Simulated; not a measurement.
Ordered cells of Ga(P,As) on the zincblende lattice

Small ordered supercells, each relaxed with r2SCAN in a plane-wave code; x is the share of As. They stand for particular orderings, not for the random alloy. Simulated, non-magnetic, generated structures, which need not be known phases.

- Ga4AsP3 (Pmm2, 8 atoms): space group Pmm2 (No. 25), orthorhombic; conventional cell a = 3.894 Å, b = 7.785 Å, c = 5.500 Å, 20.84 Å³ an atom. P is surrounded by 4 Ga at 2.37 Å; Ga is surrounded by 3 P at 2.36–2.37 Å and 1 As at 2.44 Å; P is surrounded by 4 Ga at 2.36–2.37 Å; Ga is surrounded by 4 P at 2.37 Å; As is surrounded by 4 Ga at 2.42–2.44 Å; Ga is surrounded by 2 P at 2.37 Å and 2 As at 2.42 Å.
- Ga2AsP (R3m, 4 atoms): space group R3m (No. 160), trigonal; a = 3.930 Å, c = 19.260 Å in the conventional setting, 21.47 Å³ an atom. Around P lie 4 Ga at 2.36–2.39 Å; around As lie 4 Ga at 2.42–2.45 Å; around Ga lie 3 P at 2.39 Å and 1 As at 2.45 Å; around Ga lie 1 P at 2.36 Å and 3 As at 2.42 Å.
- Ga2AsP (P-4m2, 8 atoms): space group P-4m2 (No. 115), tetragonal; conventional cell a = 3.932 Å, c = 11.104 Å, 21.46 Å³ an atom. Around P lie 4 Ga at 2.38 Å; around Ga lie 4 P at 2.38 Å; around Ga lie 2 P at 2.38 Å and 2 As at 2.44 Å; around As lie 4 Ga at 2.43–2.44 Å; around Ga lie 4 As at 2.43 Å.
- Ga4As3P (I-42m, 8 atoms): space group I-42m (No. 121), tetragonal; conventional cell a = 5.612 Å, c = 11.221 Å, 22.09 Å³ an atom. Around P lie 4 Ga at 2.38 Å; around Ga lie 1 P at 2.38 Å and 3 As at 2.44–2.46 Å; around As lie 4 Ga at 2.44 Å; around As lie 4 Ga at 2.46 Å.

d is direct, i indirect.

| cell | x | volume (Å³/atom) | gap, PBE (eV) | gap, r2SCAN (eV) | gap, HSE06 (eV) |
| --- | --- | --- | --- | --- | --- |
| GaP (zincblende) | 0 | 20.24 | – | 1.84 i (Γ → Γ–X (0.85)) | 2.26 i (Γ → Γ–X (0.85)) |
| Ga4AsP3 (Pmm2, 8 atoms) | 0.250 | 20.84 | 1.40 i (Γ → Z) | 1.68 i (Γ → X) | 2.05 i (Γ → X) |
| Ga2AsP (R3m, 4 atoms) | 0.500 | 21.47 | 1.00 d (Γ) | 1.46 d (Γ) | – |
| Ga2AsP (P-4m2, 8 atoms) | 0.500 | 21.46 | 1.08 d (Γ) | 1.59 d (Γ) | 2.02 d (Γ) |
| Ga4As3P (I-42m, 8 atoms) | 0.750 | 22.09 | 0.79 d (Γ) | 1.29 d (Γ) | 1.69 d (Γ) |
| GaAs (zincblende) | 1 | 22.74 | 0.47 d (Γ) | 0.96 d (Γ) | 1.36 d (Γ) |

Against the straight line between the end members the volume departs by -0.1 % (Ga4AsP3 (Pmm2, 8 atoms)), -0.1 % (Ga2AsP (R3m, 4 atoms)), -0.1 % (Ga2AsP (P-4m2, 8 atoms)), -0.1 % (Ga4As3P (I-42m, 8 atoms)).

The runs are scalar-relativistic, without spin-orbit coupling.

Where an edge lies off the special points, it is a point of the mesh or the k point where a search put PBE's edge or least direct gap, reused for the other functionals, whose own edges may lie a little apart.

The meshes of the hybrids are coarse, so their gaps aren't converged to the digits shown.

Timing: 31 timed runs behind this (inputs of 2 to 8 atoms) took 1.1 s to 7.6 min of wall time each (median 29 s), on 2 to 4 threads of various AMD EPYC, Arm Neoverse and Intel Xeon processors, plus one NVIDIA H100 GPU for one of the runs. Of these: PBE band structure (6 runs), 1.1 to 38 s each on 2 to 4 threads; r2SCAN single point (6 runs), 1.5 to 38 s each on 2 to 4 threads; PBE relaxation (6 runs), 3.4 s to 1.9 min each on 2 to 4 threads; r2SCAN relaxation (6 runs), 4.4 s to 2 min each on 2 to 4 threads; HSE06 single point (5 runs), 16 s to 7.6 min each on 2 to 4 threads, plus one NVIDIA H100 GPU for one of the runs. The times give a sense of scale, and aren't a controlled comparison. The hosts were shared, so the times are rough. The program was a development build.
